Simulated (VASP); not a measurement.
The system is CrF2.

```
CELL_PARAMETERS angstrom
2.67945 1.64417 3.78231
2.67945 -1.64417 3.78231
5.36418 0.00000 0.00000
ATOMIC_POSITIONS crystal
Cr 0.00000 0.00000 0.00000
Cr 0.50000 0.50000 0.50000
F 0.14445 0.14445 0.54345
F 0.64445 0.64445 0.04345
F 0.35555 0.35555 0.95655
F 0.85555 0.85555 0.45655
```

The cell comes from a database or a generator and needn't be the stable form of this composition.

Base run:

| Property | Result |
| --- | --- |
| Program | VASP 6.6.1 |
| Functional | PBEsol |
| Potentials or basis | VASP PAW PBE potentials, release 64 (Cr_pv, F) |
| Cutoff | 520 eV |
| k mesh | 6 × 6 × 4 |
| Occupations | gaussian, width 0.05 eV |
| Spin | collinear spin, ferrimagnetic start |
| Starting moments | [3.0, -1.5, 0.0, 0.0, 0.0, 0.0] μB |
| Hubbard terms | Cr d U = 7 eV |

Its results: band gap on the k mesh 3.28 eV; pressure 7.9 GPa; net moment 0.00 μB per cell; site moments Cr +3.83, -3.83; F -0.01, +0.01 μB; largest force 1.268 eV/Å.

The run is repeated on the same cell with these changes: functional from PBEsol to PBE; hubbard terms from Cr d U = 7 eV to Cr d U = 2 eV. What comes out?

Band gap on the k mesh 0.98 eV; pressure 9.0 GPa; net moment 0.00 μB per cell; site moments Cr +3.73, -3.73; F -0.02, +0.02 μB; largest force 1.308 eV/Å.

Several settings changed at once, so the effect can't be laid on one alone.

Caveats: the PAW data sets were made with another functional, which shifts forces and pressure a little (some runs); forces of over 1 eV/Å show positions far from the minimum, so gaps and moduli don't describe the material at rest (some runs).

A k mesh can miss the band edges.

Not every run made on this cell is shown here.

Wall time of the runs with 6 atoms in the input: PBE+U single point, 4.4 min on one MPI rank of AMD EPYC 9R45 (Zen 5); PBEsol+U single point, 11 min on one MPI rank of AMD EPYC 7R43 (Zen 3). Launch command: `mpirun -np 1 vasp_std > vasp.out`. This isn't a like-for-like benchmark. The hosts were shared with other jobs.
